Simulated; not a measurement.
Two states of TaCuN2

```
CELL_PARAMETERS angstrom
3.08452 0.00000 0.00000
0.11067 6.12989 0.00000
0.00000 0.00000 19.18756
ATOMIC_POSITIONS crystal
Ta 0.03877 0.64184 0.55512
Cu 0.54281 0.09622 0.55700
N 0.04946 0.66821 0.44300
N 0.55371 0.44430 0.52206
```

The numbers come from plane-wave PAW DFT: PBE, with U_eff = 2.03 eV on Cu d (all-electron-ortho-atomic projectors), dipole correction along c with an applied field of -0.236 V/Å, 420 eV, 6×3×1 (shifted by 0, 0.5, 0 steps) k points, fermi-dirac occupations (width 0.1 eV). Nothing was relaxed.

State A: N3 up (collinear spin). State B: no moments (collinear spin).

Task: Compare the two self-consistent states.

Result: State A is lower by 65.6 meV an atom at zero smearing; in free energy at this smearing B lies +62.4 meV an atom from A.

```tsv
state	free energy (meV/atom)	largest moment in a small sphere (μB)	net moment (μB/cell)	gap on mesh (eV)	pressure (GPa)	largest force (eV/Å)
A	0.0	1.23	1.53	metal	-3.5	7.16
B	62.4	0.00	0.00	0.08 (under the smearing)	-3.9	8.25
```

Origin: a slab in vacuum, so it need not be a known compound. Caveats: the exchange-correlation potential is rough where the density is thin; the k mesh is coarse if the cell is a metal; atoms or cell far from equilibrium; stress is the mean over slab and vacuum.

Timing: of two timed runs behind this (inputs of 4 atoms), the shorter took 52 s of wall time and the longer 2.4 min, on one thread (processor not recorded). The program was a development build.
